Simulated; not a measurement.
Input

```yaml
crystal:
  lattice:
    - [-1.711798992, 1.711798992, 1.711798992]
    - [1.711798992, -1.711798992, 1.711798992]
    - [1.711798992, 1.711798992, -1.711798992]
  atoms:
    - { symbol: Ge, position: [0.0, 0.0, 0.0] }
hamiltonian:
  xc: lda
  pseudopotentials:
    kind: paw
    paw:
      Ge: "pseudopotentials/Ge.paw"
basis:
  ecutwfc: 420
  fft_grid_basis: typed
kpoints:
  mp_grid: { grid: [15, 15, 15], shift: [0, 0, 0] }
magnetization:
  spin_polarized: false
scf:
  occupations: { method: fermi_dirac, width: 0.1 }
  lower_state_search: "off"
output:
  stress: true
  write_density: true
  write_potential: true
  elf: true
  volumetric_format: npy
```

and its output:

```
Warning: the record states the generating functional pbe (its physics header spells it `PBE`), which answers neither for hamiltonian.xc's functional nor for the lda family's — results may be inconsistent (PPs are generated against a specific XC)
Engine: dft, aarch64-unknown-linux-gnu
Pseudopotentials: kind: paw
Pseudopotential: Ge, paw, valence charge 14, recommended cutoff 420 eV (normal) 
Functional definition: SPW92
  exchange = slater_x
  correlation = pw_c
Crystal: 1 atoms, lattice volume = 20.064 Å³
Basis set: ecut = 420 eV, 381 PW (Γ)
Bands: 11, of which v1, the nominal top of the filled ones, is band 7 counted from 1 (6 counted from 0)
Symmetry: 48 space group operations
Space group: Im-3m (ITA 229), of the structure as read, at distance tolerance 2.7e-5 Å
k-points: 120 of 3375
Non-local potential: Ge, projectors of the file, l = 0: 2, l = 1: 2, l = 2: 3, l = 3: 1
PAW form: soft (Blöchl's): semilocal exchange-correlation on the pseudo side does not see the compensation charge
PAW frozen core: Ge, regenerated for the run's functional, and the local potential with it (the file was generated under x = pbe(κ = 0.804, μ = 0.2195149727645171), c = pbe(β = 0.06672455060314922))
PAW one-centre angular grid: Ge, 590 points (default); XC on 64 Gauss nodes
Initial density: superposition of atomic densities (neutral atoms: chi_scale 0, normalization atom), corrected by the library's trained network
Initial wavefunctions: pseudopotential atomic-orbital guess
Functional: x = slater, c = lda
SCF iter   1: F=—  HF=-4215.362128 eV  |F-HF|=—  |Δ(HF+E_count)|=         —  Δρ=4.44e-3  dr2=2.18e-3  ethr=1.77e-3  ⟨swp⟩=5.1  Hψ=7402  notcnv=0
SCF iter   2: F=—  HF=-4215.360928 eV  |F-HF|=—  |Δ(HF+E_count)|=   1.20e-3  Δρ=1.81e-3  dr2=3.64e-4  ethr=1.56e-5  ⟨swp⟩=1.9  Hψ=2890  notcnv=0
SCF iter   3: F=—  HF=-4215.360776 eV  |F-HF|=—  |Δ(HF+E_count)|=   1.52e-4  Δρ=1.25e-4  dr2=1.78e-6  ethr=2.60e-6  ⟨swp⟩=2.3  Hψ=2162  notcnv=0
SCF iter   4: F=—  HF=-4215.360775 eV  |F-HF|=—  |Δ(HF+E_count)|=   4.60e-7  Δρ=4.15e-5  dr2=2.55e-7  ethr=1.27e-8  ⟨swp⟩=2.0  Hψ=2154  notcnv=0
iter 5 did not close the SCF: its close was put off for the readings that it lacked (scf_convergence_deferred on its scf_iter line)
SCF iter   5: F=-4215.360775 eV  HF=-4215.360775 eV  |F-HF|=1.12e-7  |Δ(HF+E_count)|=   2.10e-7  Δρ=2.08e-5  dr2=6.25e-8  ethr=1.82e-9  ⟨swp⟩=2.0  Hψ=1908  notcnv=0
SCF iter   6: F=-4215.360775 eV  HF=-4215.360775 eV  |F-HF|=6.94e-10  |Δ(HF+E_count)|=   5.04e-8  Δρ=1.74e-6  dr2=3.61e-10  ethr=4.46e-10  ⟨swp⟩=5.3  Hψ=6937  notcnv=0
SCF 1 converged in 6 iterations: F = -4215.360775 eV  dr2 = 3.61e-10
SCF converged after 6 iterations
Free energy (F): -4215.360775 eV
Harris-Foulkes:  -4215.360775 eV  (|F-HF|=6.94e-10)
Internal energy: -4215.340417 eV  (E = F + TS)
E sigma→0 (E₀):  -4215.350596 eV
Entropy (-TS):   -0.020357 eV (-20.357 meV/atom)
Fermi energy:    9.861628 eV
--- Per-component energies (eV) ---
  E_band       = -130.208133
  E_kinetic    = 109.956788
  E_local      = -2181.511981  (includes V_loc(G=0)·N_el)
  E_nonlocal   = 417.520914
  E_hartree    = 948.898973
  E_xc         = -74.914429
  E_vxc        = -64.623440  (∫ρ·V_xc dr)
  E_paw        = -1937.151771  (= ΣΔE_a)
  E_vpaw       = -309.349836  (= ΣTr[D̂ρ^β])
  E_aug_tail   = 0.000325  (compensation charges beyond the density's cutoff)
  E_ewald      = -1500.047561
  E_core_change = 1.908326  (= ΣΔE_core)
  E_smearing   = -0.020357  (= −TS)
  E_closure    = 0.000000  (closes the sum)
  Σ components = -4215.360775   (vs F -4215.360775, Δ=0.00e0)
--- Stress (GPa, compression-positive) ---
       -7.094456       0.000000      -0.000000
        0.000000      -7.094456       0.000000
       -0.000000       0.000000      -7.094456
  P = ⅓ Tr σ = -7.0945 GPa (-70.945 kbar)
--- Band table (eV; the first three rows and the last of 120) ---
  k-point 0: bands = ["-14.9286", "-14.9286", "-14.9286", "-14.8566", "-14.8566", "-2.7970", "18.2671", "18.2671", "18.2671", "24.3255", "24.3255"]
  k-point 1: bands = ["-14.9296", "-14.9271", "-14.9237", "-14.8578", "-14.8567", "-2.6858", "17.4252", "17.8878", "18.1712", "23.6099", "23.6857"]
  k-point 2: bands = ["-14.9326", "-14.9231", "-14.9098", "-14.8608", "-14.8571", "-2.3523", "15.4948", "17.0456", "17.8979", "22.3423", "22.5005"]
  k-point 119: bands = ["-14.9395", "-14.9385", "-14.8258", "-14.8258", "-14.8254", "6.3963", "9.4586", "9.5220", "9.5220", "14.4647", "14.8518"]
```

Command:

```sh
dft run input.yaml --threads 2 --pin off --max-ram 5120MiB --backend cpu --events-out ev --progress --plain --runs-dir out
```

On 2 threads of Arm Neoverse V2 (shared host) this took about 0.99 s of wall time and 1.8 s of CPU time.
